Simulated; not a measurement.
**Cold compression of RbCl**

```yaml
crystal:
  lattice:
    - [3.74000, 0.00000, 0.00000]
    - [0.00000, 3.74000, 0.00000]
    - [0.00000, 0.00000, 3.74000]
  atoms:
    - { symbol: Rb, position: [0.00000, 0.00000, 0.00000] }
    - { symbol: Cl, position: [0.50000, 0.50000, 0.50000] }
```

The base volume is that of a database entry, with shape and atoms relaxed on PAW files at held volume, so it needn't be at zero pressure; the structure needn't be the stable phase, at rest or compressed.

Its volume is scaled, and at each volume shape and atoms are relaxed on PAW files; all methods then take that cell.

Level of theory: DFT with PBE, scalar-relativistic, in the program; a Γ-centred 8×8×8 k mesh, Fermi–Dirac smearing of 0.03 eV, no spin polarisation. LAPW: all electrons, basis error target 1 meV/atom; PAW: frozen-core files, cutoff 420 eV.

Energies are extrapolated to zero smearing and count from the unscaled cell; pressure is positive in compression; gaps take the mesh and a band path. No temperature or zero-point motion is included.

```tsv
V/V0	V (Å³/atom)	P LAPW (GPa)	ΔE LAPW (eV/atom)	P PAW − LAPW (GPa)	ΔE PAW − LAPW (meV/atom)	gap (eV)	space group	shortest distance (Å)
1.00	26.16	5.53	0.000	0.00	0.0	5.76	Pm-3m	?
0.70	18.31	36.5	0.825	0.00	0.0	4.92	Pm-3m	2.876
0.60	15.69	67.2	1.645	0.00	0.1	3.95	Pm-3m	2.732
0.55	14.39	92.4	?	0.00	0.0	3.25	Pm-3m	2.654
```

(1) Fill in "ΔE LAPW (eV/atom)" for the row "0.55".

(2) What belongs in the row "1.00", column "shortest distance (Å)"?

Answers

(1) 2.290.

(2) 3.239.

Time and hardware: 8 timed runs behind this (inputs of 2 atoms) took 2.8 to 10 s of wall time each (median 6 s), on one thread of Arm Neoverse V1. Launch command: `dft run input.yaml --threads 1 --pin off --max-ram 2048MiB --backend cpu --events-out ev --progress --plain --runs-dir out`. The hosts were shared, and the program was a development build.
